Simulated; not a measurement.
# PrSb: from a guess to a relaxed structure

The task: take a trial cell of PrSb to zero force and stress.

Computed with an electronic-structure code (DFT PBE, scalar-relativistic, plane waves, PAW; 4f electrons in the core of a trivalent norm-conserving potential, unless a step's input says otherwise).

### 1 The system as given

It takes space group Fm-3m (No. 225, cubic). Conventional cell: a = 6.168 Å, b = 6.168 Å, c = 6.168 Å, α = 90.00°, β = 90.00°, γ = 90.00°. Pr (site symmetry m-3m) has 6 Sb at 3.08 Å in its first shell of neighbours. Sb (site symmetry m-3m) is surrounded by 6 Pr at 3.08 Å.

As a file:

```
CELL_PARAMETERS angstrom
0.00000 3.08414 3.08414
3.08414 0.00000 3.08414
3.08414 3.08414 0.00000
ATOMIC_POSITIONS crystal
Pr 0.50000 0.50000 0.50000
Sb 0.00000 0.00000 0.00000
```

Recipe of the guess: species swapped into a database cell of CeTe (Fm-3m, No. 225), with Sb on the Ce sites and Pr on the Te sites. Lengths come from tabulated atomic sizes and are only a guess.

### 2 A first look at the guess

Contents of input.yaml:

```yaml
crystal:
  lattice:
    - [0.0, 3.08413895, 3.08413895]
    - [3.08413895, 0.0, 3.08413895]
    - [3.08413895, 3.08413895, 0.0]
  atoms:
    - { symbol: Pr, position: [0.5, 0.5, 0.5] }
    - { symbol: Sb, position: [0.0, 0.0, 0.0] }
basis:
  ecutwfc: 660
kpoints:
  mp_grid: { grid: [6, 6, 6] }
hamiltonian:
  xc: pbe
  pseudopotentials:
    kind: paw
    paw: { Pr: "pseudopotentials/pbe/nc/lanthanide_3plus/Pr.nc.paw" }
scf:
  occupations: { method: gaussian, width: 0.1 }
  lower_state_search: "off"
output:
  forces: true
  stress: true
  eigenvalues: true
```

Run with:

```sh
$ dft run input.yaml --threads 1 --pin off --max-ram 2560MiB --backend cpu --events-out ev --progress --plain --runs-dir out
```

The log of the run:

```text
[... 32 lines left out ...]
SCF 1 converged in 7 iterations: F = -7489.247804 eV  dr2 = 1.28e-9
SCF converged after 7 iterations
Free energy (F): -7489.247804 eV
Harris-Foulkes:  -7489.247804 eV  (|F-HF|=8.49e-10)
Internal energy: -7489.243627 eV  (E = F + TS)
E sigma→0 (E₀):  -7489.245715 eV
Entropy (-TS):   -0.004177 eV (-2.089 meV/atom)
Fermi energy:    11.386399 eV
--- Per-component energies (eV) ---
  E_band       = -189.980181
  E_kinetic    = 445.472653
  E_local      = -1986.436806  (includes V_loc(G=0)·N_el)
  E_nonlocal   = 426.266841
  E_hartree    = 848.074722
  E_xc         = -374.183241
  E_vxc        = -273.992822  (∫ρ·V_xc dr)
  E_paw        = -4577.030928  (= ΣΔE_a)
  E_vpaw       = -497.438617  (= ΣTr[D̂ρ^β])
  E_aug_tail   = -0.000000  (compensation charges beyond the density's cutoff)
  E_ewald      = -2271.406868
  E_smearing   = -0.004177  (= −TS)
  E_closure    = 0.000000  (closes the sum)
  Σ components = -7489.247804   (vs F -7489.247804, Δ=0.00e0)
--- Forces (eV/Å), atoms counted from 1 ---
  atom   1  Pr     0.00000000    -0.00000000    -0.00000000
  atom   2  Sb    -0.00000000     0.00000000    -0.00000000
  max |Σ_I F_I| component: 1.34e-29 eV/Å
--- Stress (GPa, compression-positive) ---
        9.110460       0.000000       0.000000
        0.000000       9.110460       0.000000
        0.000000       0.000000       9.110460
  P = ⅓ Tr σ = 9.1105 GPa (91.105 kbar)
--- Band table (eV; the first three rows and the last of 16) ---
  k-point 0: bands = ["-24.5493", "-16.5079", "-16.5079", "-16.4668", "-16.4668", "-16.4668", "-6.4673", "-6.4673", "-6.4673", "1.8016", "12.3823", "12.3823", "12.3823", "12.4563", "12.4563", "12.4563", "13.2761"]
  k-point 1: bands = ["-24.5440", "-16.5091", "-16.5091", "-16.4665", "-16.4659", "-16.4659", "-6.5715", "-6.4663", "-6.4663", "2.1655", "10.3876", "10.8978", "10.8978", "12.9313", "12.9313", "13.2126", "15.2225"]
  k-point 2: bands = ["-24.5332", "-16.5115", "-16.5115", "-16.4661", "-16.4642", "-16.4642", "-6.7670", "-6.4642", "-6.4642", "3.0172", "8.4167", "9.7764", "9.7764", "13.8564", "13.9416", "13.9416", "17.4879"]
  k-point 15: bands = ["-24.5243", "-16.5083", "-16.4988", "-16.4668", "-16.4627", "-16.4606", "-6.7131", "-6.6260", "-6.5869", "2.8742", "9.5270", "9.7214", "9.8749", "12.9592", "14.9717", "15.1557", "15.6838"]
```

Run time: 4.7 s. Hardware: 1 thread of Intel Xeon at 2.50GHz (Skylake/Cascade Lake), shared host; peak memory 0.36 GiB.

Read-out: pressure 9.1 GPa, largest force 0.00 eV/Å, gap on this mesh none (metal). A cheap, loose relaxation comes first.

### 3 Coarse relaxation

input.yaml: that of step 2 with these lines changed.

```diff
@@ -24 +24,6 @@
   eigenvalues: true
+relax:
+  adjacent_minimum: "off"
+  f_tol: 0.04
+  max_steps: 70
+  cell: { stress_tol: 0.4 }
```

Run with:

```sh
$ dft run input.yaml --threads 1 --pin off --max-ram 2560MiB --backend cpu --events-out ev --progress --plain --runs-dir out
```

The log of the run:

```text
Warning: RAYON_NUM_THREADS=1 ignored (pool sized by the plan → 1); use --threads N
Pr: read from a norm-conserving record beside PAW files; such a site has no one-centre terms, and under a hybrid no exact exchange with its core (scaled_semilocal), whatever hamiltonian.pseudopotentials.frozen_core_exchange says
Engine: dft, x86_64-unknown-linux-gnu
Pseudopotentials: kind: paw
Pseudopotential: Pr, nc, valence charge 11, recommended cutoff 653.07327 eV (normal), <dir>
Pseudopotential: Sb, paw, valence charge 15, recommended cutoff 420 eV (normal), Sb.paw
Functional definition: PBE
  parameter kappa = 0.804
  parameter beta = 0.06672455060314922
  exchange = pbe_x(kappa = kappa, mu = beta*pi^2/3)
  correlation = pbe_c(beta = beta)
Crystal: 2 atoms, lattice volume = 58.672 Å³
Basis set: ecut = 660 eV, 2229 PW (Γ), exchange–correlation on 80×80×80 points (8 copies of the dense FFT grid, shifted against one another)
Bands: 17, of which v1, the nominal top of the filled ones, is band 13 counted from 1 (12 counted from 0)
Symmetry: 48 space group operations
Space group: Fm-3m (ITA 225), of the structure as read, at distance tolerance 3.9e-5 Å
k-points: 16 of 216
Non-local potential: Pr, projectors of the file, l = 0: 2, l = 1: 2, l = 2: 2, l = 3: 1
Non-local potential: Sb, projectors of the file, l = 0: 2, l = 1: 2, l = 2: 2, l = 3: 2
PAW form: soft (Blöchl's): semilocal exchange-correlation on the pseudo side does not see the compensation charge
PAW one-centre angular grid: Sb, 590 points (default); XC on 64 Gauss nodes
Initial density: superposition of atomic densities (chi_scale 0.1, normalization cell, long waves kept (reshape's long-wave potential 0.00 eV rms))
Initial wavefunctions: pseudopotential atomic-orbital guess
Functional: x = pbe(κ = 0.804, μ = 0.2195149727645171), c = pbe(β = 0.06672455060314922)
SCF iter   1: F=—  HF=-7489.613474 eV  |F-HF|=—  |Δ(HF+E_count)|=         —  Δρ=3.33e-2  dr2=1.08e0  ethr=3.10e-3  ⟨swp⟩=5.9  Hψ=1415  notcnv=0
preconditioner: auto → none  [insulator: Δε(μ)=0.145 eV  Ē_g=6.265 eV  σ=0.100 eV  W_gap=0.69  n_scr=14 (ndim 8)  ℏωp=13.7 eV  f_vac=0.000  D(μ)=0.80/eV (n_scr^D=0)  ε∞_Penn≈5.8]
SCF iter   2: F=—  HF=-7489.267139 eV  |F-HF|=—  |Δ(HF+E_count)|=   3.46e-1  Δρ=1.29e-2  dr2=1.35e-1  ethr=3.10e-3  ⟨swp⟩=3.0  Hψ=712  notcnv=0  defer=1
SCF iter   3: F=—  HF=-7489.242447 eV  |F-HF|=—  |Δ(HF+E_count)|=   2.47e-2  Δρ=6.61e-3  dr2=1.74e-2  ethr=5.18e-4  ⟨swp⟩=2.3  Hψ=411  notcnv=0  defer=1
SCF iter   4: F=—  HF=-7489.247799 eV  |F-HF|=—  |Δ(HF+E_count)|=   5.35e-3  Δρ=5.01e-4  dr2=1.03e-4  ethr=6.68e-5  ⟨swp⟩=2.6  Hψ=470  notcnv=0  defer=1
SCF iter   5: F=—  HF=-7489.247805 eV  |F-HF|=—  |Δ(HF+E_count)|=   5.55e-6  Δρ=8.24e-5  dr2=1.41e-6  ethr=3.98e-7  ⟨swp⟩=2.9  Hψ=431  notcnv=0  defer=1
SCF iter   6: F=—  HF=-7489.247804 eV  |F-HF|=—  |Δ(HF+E_count)|=   1.12e-6  Δρ=1.03e-5  dr2=4.48e-8  ethr=3.85e-10  ⟨swp⟩=7.4  Hψ=1516  notcnv=0
SCF iter   7: F=-7489.247804 eV  HF=-7489.247804 eV  |F-HF|=8.49e-10  |Δ(HF+E_count)|=   1.45e-9  Δρ=1.79e-6  dr2=1.28e-9  ethr=1.72e-10  ⟨swp⟩=2.8  Hψ=967  notcnv=0
SCF 1 converged in 7 iterations: F = -7489.247804 eV  dr2 = 1.28e-9
relax step   1: F+E_penalty+E_count = -7489.24780367 eV  Δ(F+E_penalty+E_count) = +0.000e0 eV  max|allowed force component| = 2.136e-29 eV/Å  Δτ_max = 0.0000 Å  P = +9.110 GPa  Ω = 58.672 Å³  (7 SCF iters, dr2 threshold 1.00e-7 eV, accepted)
Crystal: 2 atoms, lattice volume = 67.678 Å³
Basis set: ecut = 660 eV, 2637 PW (Γ), exchange–correlation on 80×80×80 points (8 copies of the dense FFT grid, shifted against one another)
Initial density: handed on by an earlier stage of this run
Initial wavefunctions: those handed on with the density
iter 1 solved again at ethr=3.05e-4 eV; its pass at ethr=3.10e-3 eV (dr2=7.94e-2 eV) is discarded
SCF iter   1: F=—  HF=-7489.472528 eV  |F-HF|=—  |Δ(HF+E_count)|=         —  Δρ=6.66e-3  dr2=8.12e-2  ethr=3.05e-4  ⟨swp⟩=1.0  Hψ=2033  notcnv=0
preconditioner: auto → none  [insulator: Δε(μ)=0.113 eV  Ē_g=6.262 eV  σ=0.100 eV  W_gap=0.56  n_scr=14 (ndim 8)  ℏωp=12.8 eV  f_vac=0.000  D(μ)=0.63/eV (n_scr^D=0)  ε∞_Penn≈5.2]
SCF iter   2: F=—  HF=-7489.450645 eV  |F-HF|=—  |Δ(HF+E_count)|=   2.19e-2  Δρ=3.00e-3  dr2=1.23e-2  ethr=3.05e-4  ⟨swp⟩=3.8  Hψ=591  notcnv=0
SCF iter   3: F=—  HF=-7489.447163 eV  |F-HF|=—  |Δ(HF+E_count)|=   3.48e-3  Δρ=1.10e-3  dr2=6.16e-4  ethr=4.74e-5  ⟨swp⟩=2.9  Hψ=460  notcnv=0
SCF iter   4: F=—  HF=-7489.447280 eV  |F-HF|=—  |Δ(HF+E_count)|=   1.17e-4  Δρ=1.05e-4  dr2=6.44e-6  ethr=2.37e-6  ⟨swp⟩=2.3  Hψ=404  notcnv=0
SCF iter   5: F=—  HF=-7489.447277 eV  |F-HF|=—  |Δ(HF+E_count)|=   2.50e-6  Δρ=2.69e-5  dr2=3.81e-7  ethr=2.48e-8  ⟨swp⟩=2.9  Hψ=483  notcnv=0
SCF iter   6: F=-7489.447277 eV  HF=-7489.447277 eV  |F-HF|=4.07e-9  |Δ(HF+E_count)|=   1.28e-7  Δρ=6.05e-6  dr2=1.24e-8  ethr=7.69e-10  ⟨swp⟩=7.1  Hψ=1408  notcnv=0
SCF 2 converged in 6 iterations: F = -7489.447277 eV  dr2 = 1.24e-8
relax step   2: F+E_penalty+E_count = -7489.44727743 eV  Δ(F+E_penalty+E_count) = -1.995e-1 eV  max|allowed force component| = 5.759e-29 eV/Å  Δτ_max = 0.0000 Å  P = -0.834 GPa  Ω = 67.678 Å³  energy of the carried Pulay correction = -1.382e-4 eV  (6 SCF iters, dr2 threshold 2.00e-7 eV, accepted)
Crystal: 2 atoms, lattice volume = 66.819 Å³
iter 1 solved again at ethr=1.73e-6 eV; its pass at ethr=3.10e-3 eV (dr2=4.50e-4 eV) is discarded
SCF iter   1: F=—  HF=-7489.450175 eV  |F-HF|=—  |Δ(HF+E_count)|=         —  Δρ=5.78e-4  dr2=6.02e-4  ethr=1.73e-6  ⟨swp⟩=2.0  Hψ=1861  notcnv=0
preconditioner: auto → none  [insulator: Δε(μ)=0.660 eV  Ē_g=6.155 eV  σ=0.100 eV  W_gap=0.59  n_scr=14 (ndim 8)  ℏωp=12.8 eV  f_vac=0.000  D(μ)=0.83/eV (n_scr^D=0)  ε∞_Penn≈5.4]
SCF iter   2: F=—  HF=-7489.450005 eV  |F-HF|=—  |Δ(HF+E_count)|=   1.70e-4  Δρ=2.48e-4  dr2=8.26e-5  ethr=1.73e-6  ⟨swp⟩=3.1  Hψ=506  notcnv=0
SCF iter   3: F=—  HF=-7489.449983 eV  |F-HF|=—  |Δ(HF+E_count)|=   2.18e-5  Δρ=8.77e-5  dr2=3.64e-6  ethr=3.18e-7  ⟨swp⟩=3.0  Hψ=469  notcnv=0
SCF iter   4: F=-7489.449984 eV  HF=-7489.449984 eV  |F-HF|=2.74e-9  |Δ(HF+E_count)|=   6.10e-7  Δρ=8.29e-6  dr2=4.30e-8  ethr=7.69e-10  ⟨swp⟩=4.6  Hψ=1459  notcnv=0
SCF 3 converged in 4 iterations: F = -7489.449984 eV  dr2 = 4.30e-8
relax step   3: F+E_penalty+E_count = -7489.44998356 eV  Δ(F+E_penalty+E_count) = -2.706e-3 eV  max|allowed force component| = 1.150e-29 eV/Å  Δτ_max = 0.0000 Å  P = -0.163 GPa  Ω = 66.819 Å³  energy of the carried Pulay correction = -1.258e-4 eV  (4 SCF iters, dr2 threshold 2.00e-7 eV, accepted)
Initial wavefunctions: pseudopotential atomic-orbital guess (no wavefunctions were taken with the density)
iter 1 solved again at ethr=2.65e-7 eV; its pass at ethr=3.10e-3 eV (dr2=6.90e-5 eV) is discarded
SCF iter   1: F=—  HF=-7489.450204 eV  |F-HF|=—  |Δ(HF+E_count)|=         —  Δρ=3.87e-5  dr2=1.15e-7  ethr=2.65e-7  ⟨swp⟩=3.8  Hψ=2232  notcnv=0
preconditioner: auto → none  [insulator: Δε(μ)=0.672 eV  Ē_g=6.167 eV  σ=0.100 eV  W_gap=0.61  n_scr=14 (ndim 8)  ℏωp=12.8 eV  f_vac=0.000  D(μ)=0.84/eV (n_scr^D=0)  ε∞_Penn≈5.3]
SCF iter   2: F=—  HF=-7489.450204 eV  |F-HF|=—  |Δ(HF+E_count)|=   2.73e-7  Δρ=1.95e-5  dr2=2.47e-8  ethr=4.44e-10  ⟨swp⟩=2.2  Hψ=479  notcnv=0
SCF iter   3: F=—  HF=-7489.450204 eV  |F-HF|=—  |Δ(HF+E_count)|=   1.22e-7  Δρ=3.45e-6  dr2=5.29e-9  ethr=9.49e-11  ⟨swp⟩=2.0  Hψ=467  notcnv=0
SCF iter   4: F=-7489.450204 eV  HF=-7489.450204 eV  |F-HF|=4.73e-11  |Δ(HF+E_count)|=   1.75e-9  Δρ=3.79e-7  dr2=9.85e-11  ethr=4.92e-12  ⟨swp⟩=5.7  Hψ=1113  notcnv=0
SCF 4 converged in 4 iterations: F = -7489.450204 eV  dr2 = 9.85e-11
relax step   4: F+E_penalty+E_count = -7489.45020406 eV  Δ(F+E_penalty+E_count) = -2.205e-4 eV  max|allowed force component| = 9.253e-30 eV/Å  Δτ_max = 0.0000 Å  P = -0.154 GPa  Ω = 66.819 Å³  stress off target by 1.54e-1 GPa  SCF on the basis re-selected at this cell (its energy is not comparable with the rows above)  (4 SCF iters)
basis re-selected at this cell: Δ(F+E_penalty+E_count) = -2.205e-4 eV, ΔP = +0.009 GPa vs the last step (what re-selecting the basis moved, of the pressure what is left beyond the Pulay correction that the steps carried, after the strain that the cell walked since its last selection, with what the two solves' SCF thresholds leave and, on support functions, any second-order correction that the steps lacked; it is no measure of the basis error at this ecutwfc). This SCF's stress stands 1.54e-1 GPa from its target on what of the cell is left free (relax.cell.stress_tol is 4.00e-1 GPa) and its largest allowed force component is 9.25e-30 eV/Å (relax.f_tol is 4.00e-2 eV/Å): within both
SCF converged after 4 iterations
Free energy (F): -7489.450204 eV
Harris-Foulkes:  -7489.450204 eV  (|F-HF|=4.73e-11)
Internal energy: -7489.446005 eV  (E = F + TS)
E sigma→0 (E₀):  -7489.448105 eV
Entropy (-TS):   -0.004199 eV (-2.100 meV/atom)
Fermi energy:    9.628704 eV
--- Per-component energies (eV) ---
  E_band       = -235.681743
  E_kinetic    = 440.030722
  E_local      = -2129.402057  (includes V_loc(G=0)·N_el)
  E_nonlocal   = 425.735464
  E_hartree    = 898.148179
  E_xc         = -371.876252
  E_vxc        = -270.884380  (∫ρ·V_xc dr)
  E_paw        = -4577.011819  (= ΣΔE_a)
  E_vpaw       = -497.458100  (= ΣTr[D̂ρ^β])
  E_aug_tail   = -0.000000  (compensation charges beyond the density's cutoff)
  E_ewald      = -2175.070242
  E_smearing   = -0.004199  (= −TS)
  E_closure    = -0.000000  (closes the sum)
  Σ components = -7489.450204   (vs F -7489.450204, Δ=0.00e0)
--- Forces (eV/Å), atoms counted from 1 ---
  atom   1  Pr     0.00000000    -0.00000000     0.00000000
  atom   2  Sb    -0.00000000     0.00000000    -0.00000000
  max |Σ_I F_I| component: 1.73e-29 eV/Å
--- Stress (GPa, compression-positive) ---
       -0.153837      -0.000000      -0.000000
       -0.000000      -0.153837      -0.000000
       -0.000000      -0.000000      -0.153837
  P = ⅓ Tr σ = -0.1538 GPa (-1.538 kbar)
--- Band table (eV; the first three rows and the last of 16) ---
  k-point 0: bands = ["-26.7275", "-18.1290", "-18.1290", "-18.1006", "-18.1006", "-18.1006", "-8.5935", "-8.5935", "-8.5935", "0.4825", "10.4300", "10.4300", "10.4300", "10.7704", "10.7704", "10.7704", "11.3908"]
  k-point 1: bands = ["-26.7249", "-18.1296", "-18.1296", "-18.1004", "-18.1002", "-18.1002", "-8.6504", "-8.5939", "-8.5939", "0.7551", "8.6949", "9.2205", "9.2205", "11.1663", "11.1663", "11.3286", "13.0098"]
  k-point 2: bands = ["-26.7197", "-18.1308", "-18.1308", "-18.1001", "-18.0992", "-18.0992", "-8.7601", "-8.5946", "-8.5946", "1.3908", "6.9329", "8.2538", "8.2538", "11.9110", "12.0220", "12.0220", "15.0537"]
  k-point 15: bands = ["-26.7150", "-18.1292", "-18.1253", "-18.1006", "-18.0984", "-18.0973", "-8.7352", "-8.6854", "-8.6619", "1.3776", "7.8340", "8.1050", "8.2672", "11.1083", "12.8586", "12.8886", "13.4263"]
--- Relaxed structure (3 steps of the walk, 3 accepted, 1 SCFs on fresh bases) ---
  F+E_penalty+E_count = -7489.45020406 eV   max|allowed force component| = 9.253e-30 eV/Å   (the final SCF, on the basis selected at the relaxed cell)
  cell:  # Å, volume = 66.8185 Å³
    - [-1.999933522911519e-33, 3.2207393854897544, 3.2207393854897544]
    - [3.2207393854897544, -9.61751471209043e-34, 3.2207393854897544]
    - [3.2207393854897544, 3.2207393854897544, 1.8279647168012927e-33]
  atoms:
    - { symbol: Pr, position: [0.5, 0.5, 0.5] }
    - { symbol: Sb, position: [-1.2359158942060226e-35, 8.131025619752583e-36, 1.5936810214741849e-35] }
```

It took 18 s on 1 thread of Intel Xeon at 2.50GHz (Skylake/Cascade Lake), shared host; peak memory 0.38 GiB.

The steps of the relaxation:

```
step  energy from step 1 (eV/cell)  largest force component (eV/Å)  pressure (GPa)  volume (Å³)
   1                        0.0000                          0.0000            9.11        58.67
   2                       -0.1995                          0.0000           -0.83        67.68
   3                       -0.2022                          0.0000           -0.16        66.82
   4                       -0.2024                          0.0000           -0.15        66.82
```

Step 1 is the start. Step 4 repeats the geometry before it on a plane-wave basis chosen anew for that cell, so its energy need not be comparable with the rows above.

Lengths and angles in the start's conventional setting:

|  | before | after | change |
| --- | --- | --- | --- |
| a (Å) | 6.168 | 6.441 | +4.4 % |
| b (Å) | 6.168 | 6.441 | +4.4 % |
| c (Å) | 6.168 | 6.441 | +4.4 % |
| volume (Å³/atom) | 29.34 | 33.41 | +13.9 % |
| shortest distance (Å) | 3.084 | 3.221 | +4.4 % |
| space group (0.01 Å) | Fm-3m | Fm-3m | same |

The run keeps the 48 symmetry operations of the start, so it could not have lowered the symmetry.

[end of part 1 of 2]
